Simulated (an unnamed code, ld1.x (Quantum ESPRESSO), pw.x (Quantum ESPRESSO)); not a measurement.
hafnium: does the ultrasoft potential hold in the solid?

hafnium (Hf), ultrasoft, made with ld1.x (Quantum ESPRESSO) 7.5 (PBE, scalar-relativistic). Core [Xe] 4f14, reference 5d2 6s2 6p0. Waves: 6s (bound): rcut 2.35, rcutus 2.95 bohr; 6s channel at 1.85 Ry: rcut 2.35, rcutus 2.95 bohr; 6p (bound, empty): rcut 3.40, rcutus 3.65 bohr; 6p channel at 1.15 Ry: rcut 3.40, rcutus 3.65 bohr; 5d (bound): rcut 1.90, rcutus 2.20 bohr; 5d channel at 0.35 Ry: rcut 1.90, rcutus 2.20 bohr. Local part: all-electron potential smoothed inside 3.55 bohr (lloc = -1). Core correction: a·sin(br)/r model core, default radius (core density twice the valence density). Augmentation charge: built from norm-conserving waves at rcut, not smoothed further.

Crystal test: fcc Hf in pw.x 7.5, no spin, 13³ k-points, Fermi–Dirac smearing 0.01 Ry, cutoffs 40/600 Ry. The reference is all-electron LAPW (unnamed code) with the same functional, mesh and smearing; V0 and B0 come from Birch–Murnaghan fits to the pressures at five volumes. Errors are pseudo minus all-electron; Δ is the rms difference of the E(V) curves that follow from these fits, minima aligned, over ±6 % about the mean V0. Mesh and smearing are coarse, so the numbers serve the comparison and aren't converged zero-temperature values; the lattice is a test structure that the element need not adopt.

All-electron: a0 = 4.490 Å (V0 = 22.63 Å³/atom), B0 = 101.6 GPa.

Problem. How far does the potential miss the all-electron equation of state?

Solution. mean pressure error (GPa): +1.90; a0 (Å): 4.517; a0 error (%): +0.61; B0 error (%): -0.0; Δ (meV/atom): 9.2. The largest radius (3.65 bohr) exceeds half the bond length (3.00 bohr), so the spheres overlap, which is one possible source of error among others. This is a poor potential for the solid. Atomic configuration tests: test run stopped at test 7 of 7 (negative rho). The logarithmic derivative shows an extra or strongly shifted pseudo pole above the reference energy (p near 0.56 Ry).

```json
{"V (Å³/atom)": "21.547", "P all-electron (GPa)": "5.40", "P pseudo (GPa)": "7.62"}
{"V (Å³/atom)": "22.114", "P all-electron (GPa)": "2.43", "P pseudo (GPa)": "4.48"}
{"V (Å³/atom)": "22.681", "P all-electron (GPa)": "-0.23", "P pseudo (GPa)": "1.65"}
{"V (Å³/atom)": "23.248", "P all-electron (GPa)": "-2.62", "P pseudo (GPa)": "-0.88"}
{"V (Å³/atom)": "23.815", "P all-electron (GPa)": "-4.76", "P pseudo (GPa)": "-3.16"}
```

Problem. At the middle volume, how do free energy and pressure move when the wave cutoff is lowered (ecutrho held at 600 Ry)?

Solution.

```json
{"cutoff (Ry)": "18", "shift of F (meV/atom)": "+46.4", "shift of P (GPa)": "-2.24"}
{"cutoff (Ry)": "24", "shift of F (meV/atom)": "+6.8", "shift of P (GPa)": "+0.04"}
{"cutoff (Ry)": "32", "shift of F (meV/atom)": "+1.7", "shift of P (GPa)": "-0.07"}
```

The run at the middle volume (84 k-points, 6 iterations) took about 6.6 s on one core of a shared host (Neoverse-V2, 32 threads, 247 GiB, load 27).
